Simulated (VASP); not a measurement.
The system is BaCu.

```xyz
2
Lattice="0.0000 2.9876 2.9876 2.9876 0.0000 2.9876 2.9876 2.9876 0.0000" Properties=species:S:1:pos:R:3 pbc="T T T"
Ba    0.0000    0.0000    0.0000
Cu    2.9876    2.9876    2.9876
```

The cell was built by a generator and needn't be a form met in nature.

Base run:

| Quantity | Value |
| --- | --- |
| Program | VASP 6.6.1 |
| Functional | BLYP |
| Potentials or basis | VASP PAW PBE potentials, release 64 (Ba_sv, Cu) |
| Cutoff | 520 eV |
| k mesh | 8 × 8 × 8 |
| Occupations | fermi-dirac, width 0.05 eV |
| Spin | no spin polarisation |

Its results: pressure 15.2 GPa.

Q: The run is repeated on the same cell with these changes: functional from BLYP to PW91. What comes out?

A: Pressure 11.8 GPa.

PW91 binds more tightly than BLYP, so the same cell stands under less pressure.

Caveats: the PAW data sets were made with another functional, which shifts forces and pressure a little.

Not every run made on this cell is shown here.

Wall times with 2 atoms in the input: PW91 band structure, 98 s; BLYP band structure, 1.9 min. They ran on one MPI rank of Intel Xeon Platinum 8488C (Sapphire Rapids). The times give a sense of scale, and aren't a controlled comparison. The hosts were shared, so the times are rough.
